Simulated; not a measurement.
A crystal relaxed with r2SCAN in a PAW code has space group R3c:H (No. 161) and a = 4.873 Å, c = 13.186 Å.

```
atom  site       x       y       z
  Xx    6a  0.0000  0.0000  0.1494
  Ga    6a  0.3333  0.6667  0.0247
   O   18b  0.6866  0.9821  0.2475
```

r2SCAN gives an indirect gap of 4.81 eV, from Γ–S₀ (0.40 of the way from Γ) to Γ; the least direct gap is 4.90 eV at Γ. The HSE06 gap is indirect, 5.88 eV (Γ–S₀ (0.40 of the way from Γ) to Γ), below the direct gap of 5.97 eV at Γ. Meshes: r2SCAN 6×6×6, HSE06 4×4×4. r2SCAN's ε∞ is 3.6 along x and y, 3.5 along z.

Question: Which element is Xx?
A. Al
B. In
C. B
D. Tl

Answer: A. Xx is Al: AlGaO3 on the sites of the corundum structure (relaxed group R3c). Around Al lie 6 O at 1.87–1.97 Å; around Ga lie 6 O at 1.91–2.08 Å; around O lie 2 Al at 1.87–1.97 Å and 2 Ga at 1.91–2.08 Å.

Spin-unpolarised throughout. Whether this structure exists isn't addressed.

Where an edge lies off the special points, it is a point of the mesh or the k point where a search put PBE's edge or least direct gap, reused for the other functionals, whose own edges may lie a little apart.

The meshes of the hybrids are coarse, so their gaps aren't converged to the digits shown.

For a response run the program warns that the ground state's bands aren't all converged, so ε∞ carries an extra error.

Run times: 7 timed runs behind this (inputs of 10 atoms) needed 11 to 69 s of wall time each (median 41 s), on 2 threads of AMD EPYC 7R13 (Zen 3), plus one NVIDIA H100 GPU for 3 of the runs. Among them: PBE band structure, 11 s on 2 threads; r2SCAN relaxation, 69 s on 2 threads. This isn't a like-for-like benchmark. The hosts were shared, and the program was a development build.
